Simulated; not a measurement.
Computed with an electronic-structure code, DFT PBE, scalar-relativistic, plane waves, PAW. All cells share a 420 eV cutoff and Γ-centred k meshes spaced about 0.3 Å⁻¹ or finer (0.25 for metals, 2π included). No spin polarisation.

These are static total energies at zero pressure.

Two forms of In₅Sb were relaxed alike.

A.

```cif
data_structure
_symmetry_space_group_name_H-M 'R32:H'
_symmetry_Int_Tables_number 155
_cell_length_a 5.8571
_cell_length_b 5.8571
_cell_length_c 16.9498
_cell_angle_alpha 90.000
_cell_angle_beta 90.000
_cell_angle_gamma 120.000
_cell_volume 503.57
loop_
_atom_site_label
_atom_site_type_symbol
_atom_site_symmetry_multiplicity
_atom_site_Wyckoff_symbol
_atom_site_fract_x
_atom_site_fract_y
_atom_site_fract_z
_atom_site_occupancy
In1 In 9 e 0.33065 0.33333 0.83333 1
In2 In 6 c 0.00000 0.00000 0.66829 1
Sb1 Sb 3 a 0.00000 0.00000 0.00000 1
```

B.

```cif
data_structure
_symmetry_space_group_name_H-M 'Pmm2'
_symmetry_Int_Tables_number 25
_cell_length_a 4.5967
_cell_length_b 4.6923
_cell_length_c 17.2747
_cell_angle_alpha 90.000
_cell_angle_beta 90.000
_cell_angle_gamma 90.000
_cell_volume 372.60
loop_
_atom_site_label
_atom_site_type_symbol
_atom_site_symmetry_multiplicity
_atom_site_Wyckoff_symbol
_atom_site_fract_x
_atom_site_fract_y
_atom_site_fract_z
_atom_site_occupancy
In1 In 1 b 0.00000 0.50000 0.57545 1
In2 In 1 c 0.50000 0.00000 0.58329 1
In3 In 1 b 0.00000 0.50000 0.10565 1
In4 In 1 c 0.50000 0.00000 0.30650 1
In5 In 1 b 0.00000 0.50000 0.86530 1
In6 In 1 c 0.50000 0.00000 0.88760 1
In7 In 1 a 0.00000 0.00000 0.43009 1
In8 In 1 d 0.50000 0.50000 0.44143 1
In9 In 1 a 0.00000 0.00000 0.72518 1
In10 In 1 d 0.50000 0.50000 0.72947 1
Sb1 Sb 1 d 0.50000 0.50000 0.20611 1
Sb2 Sb 1 a 0.00000 0.00000 0.00394 1
```

Problem. Which would you expect to be lower, and how large is the difference?

Solution. A is lower, by 15 meV/atom. A has In and Sb ordered on hcp sites, space group R32 (No. 155), 28.0 Å³/atom and no gap on its mesh; B has space group Pmm2 (No. 25), 31.0 Å³/atom and no gap. Counting In atoms around Sb (those within 1.25 times the shortest such distance or 1.15 times the sum of covalent radii, 1.27 where that leaves under three; a plus sign parts nearer from farther groups; the shortest distance is added where it exceeds 1.18 times the sum of covalent radii; a slash parts the counts of unlike sites), A has Sb 12 from 3.4 Å and B has Sb 4/4+2. The denser one is the lower, and pressure would at first widen the difference. In A, In on a site of symmetry 2 is surrounded by 10 In at 3.37–3.47 Å and 2 Sb at 3.43 Å; In on a site of symmetry 3 has 3 Sb at 3.38 Å and 9 In at 3.38–3.47 Å; Sb is surrounded by 12 In at 3.38–3.43 Å. In B, In on its first site is surrounded by 12 In at 3.26–3.52 Å; around In on its second site lie 12 In at 3.29–3.51 Å; around Sb on its first site lie 4 In at 2.88–2.92 Å; 9 more sites not described. Both come from trial cells of a structure search.

For metals, differences of a few meV/atom aren't resolved. These runs have no spin–orbit coupling, which can matter for Sb. With atoms moved at random, A (by 9 meV/atom) fell into a lower structure. B had no clear such test and can be a saddle point.

Cost: one of the runs behind this, the PBE cell relaxation (6 atoms in its input), took 81 s on one thread of Intel Xeon 6975P-C (Granite Rapids), with a peak memory of 0.55 GiB. The command was `dft run input.yaml --threads 1 --pin off --max-ram 2560MiB --backend cpu --events-out ev --progress --plain --runs-dir out`. The host was shared with other jobs. The program was a development build.
